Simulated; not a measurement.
Notes on Li7FeCl8

```
Fe Li Cl
1.0
     0.00000    5.08995    5.08995
     5.08995    0.00000    5.08995
     5.08995    5.08995    0.00000
Fe Li Cl
1 7 8
Direct
  0.00000 0.00000 0.00000
  0.00000 0.00000 0.50000
  0.00000 0.50000 0.00000
  0.00000 0.50000 0.50000
  0.50000 0.00000 0.00000
  0.50000 0.00000 0.50000
  0.50000 0.50000 0.00000
  0.50000 0.50000 0.50000
  0.25000 0.25000 0.25000
  0.25791 0.25791 0.74209
  0.25791 0.74209 0.25791
  0.25791 0.74209 0.74209
  0.74209 0.25791 0.25791
  0.74209 0.25791 0.74209
  0.74209 0.74209 0.25791
  0.75000 0.75000 0.75000
```

Single point with PBEsol, with U_eff = 4.17 eV on Fe d (all-electron-ortho-atomic projectors), collinear spin. Cutoff 420 eV, PAW datasets, 4×4×4 Γ-centred k mesh, fermi-dirac filling (width 0.0222 eV). The cell carries a charge of +2 e on a uniform background.

Magnetic state (reached from a saved solution, and it need not be the lowest): Fe1 up.

(1) Where is the largest force?

(2) Is there a gap, and of what kind?

(3) Give the Bader charges.

(4) What is the character of the valence top and the conduction bottom?

(5) What do density and ELF say about some of the short contacts?

Origin: a cell with a point defect, so it need not be a known compound. Caveats: charged cell with a uniform background; gaps of Fe, Co and Ni magnets come out low on these datasets.

Results:

(1) The largest is on Cl11 (and as large on other atoms): 1.42 eV/Å, components (0.00, -1.42, 0.00). It makes 180° with the line to a nearest neighbour, Li8 at 2.46 Å, pointing away from it.

(2) The gap is 0.32 eV, indirect or between spins (the least direct gap found is 0.45 eV). A semilocal functional usually gives too small a gap.

(3) Bader charges in e: Li +0.91, Fe +1.60, Cl -0.85 to -0.71. In the mean Fe gives up most and Cl takes most.

(4) Within 0.7 eV of the edges, the states project mainly on Cl p (97 %) below the gap and on Fe d (63 %) and Cl p (35 %) above it.

(5) Li–Cl at 2.46 Å: least valence density 0.09 e/Å³ and ELF 0.02 there, a closed-shell (ionic or weak) contact. Fe–Cl at 2.63 Å: least valence density 0.27 e/Å³ and ELF 0.21 there. These are pseudo-fields; inside the PAW spheres they differ from the all-electron ones.

Run time: the run behind this (16 atoms in its input) took 41 s of wall time on 2 threads (processor not recorded). The program was a development build.
